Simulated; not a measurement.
# LaTe (CsCl type): other levels of theory at one geometry

An exercise on one series of results from a longer session: the logs are not shown, and one member is left open.

Method: DFT at several levels, plane waves, PAW.

3 further runs of the same task are left out: 3 that didn't finish.

**The structure to begin with**

Symmetry: Pm-3m, No. 221, cubic system. Conventional cell: a = 3.938 Å, b = 3.938 Å, c = 3.938 Å, α = 90.00°, β = 90.00°, γ = 90.00°. La (site symmetry m-3m) is surrounded by 8 Te at 3.41 Å. Te (site symmetry m-3m) has 8 La at 3.41 Å as nearest neighbours.

As a file:

```
CELL_PARAMETERS angstrom
3.93839 0.00000 0.00000
0.00000 3.93839 0.00000
0.00000 0.00000 3.93839
ATOMIC_POSITIONS crystal
La 0.00000 0.00000 0.00000
Te 0.50000 0.50000 0.50000
```

An earlier run at PBE left this cell at 30.544 Å³/atom and -0.07 GPa (10×10×10 mesh), a metal on this mesh.

Levels to run: PBE+SOC; r²SCAN; PBEsol; LDA. Hardware: 2 threads of Arm Neoverse V2, shared host.

Set-up of the first run:

Input file input.yaml:

```yaml
crystal:
  lattice:
    - [3.938392992, 0.0, 0.0]
    - [0.0, 3.938392992, 0.0]
    - [0.0, 0.0, 3.938392992]
  atoms:
    - { symbol: La, position: [0.0, 0.0, 0.0] }
    - { symbol: Te, position: [0.5, 0.5, 0.5] }
basis:
  ecutwfc: 420
  ecutrho_ratio: 4
kpoints:
  mp_grid: { grid: [10, 10, 10] }
hamiltonian:
  xc: pbe
scf:
  occupations: { method: gaussian, width: 0.05 }
output:
  forces: true
  stress: true
  eigenvalues: true
  populations: true
  hubbard: { sites: [{ species: La, l: f }] }
  dos: { projected: true, de: 0.02 }
  write_density: true
  write_potential: true
  elf: true
  volumetric_format: npy
magnetization:
  noncollinear: true
  spin_orbit: true
```

On the command line:

```bash
$ dft run input.yaml --threads 2 --pin off --max-ram 2662MiB --backend cpu --events-out ev --progress --plain --runs-dir out
```

Steps of the session up to this table: PBE+SOC; r²SCAN; PBEsol; LDA.

One of the session's tables, all rows but one given; the rest of the session is left out.

```
  level  pressure (GPa)
    PBE            -0.1
    LDA            -4.5
 PBEsol            -3.0
PBE+SOC             0.0
 r²SCAN               ?
```

Estimate the missing values for r²SCAN.

**Answer.** pressure (GPa): 0.3. In the column «pressure (GPa)» it is the highest.

The pressure runs from -4.5 GPa (LDA) to 0.3 GPa (r²SCAN); a negative pressure means that level wants a smaller cell, a positive one a larger cell. Total energies of different levels have different zeros and can't be compared.

Wall time of the runs with 2 atoms in the input: LDA single point, 2.2 s; PBEsol single point, 2.2 s; r2SCAN single point, 5.4 s; PBE single point, 9.5 s; PBE single point with spin-orbit coupling, 19 s. They ran on 2 threads of Arm Neoverse V2. This isn't a like-for-like benchmark. The machines were shared with other jobs. The program was a development build.
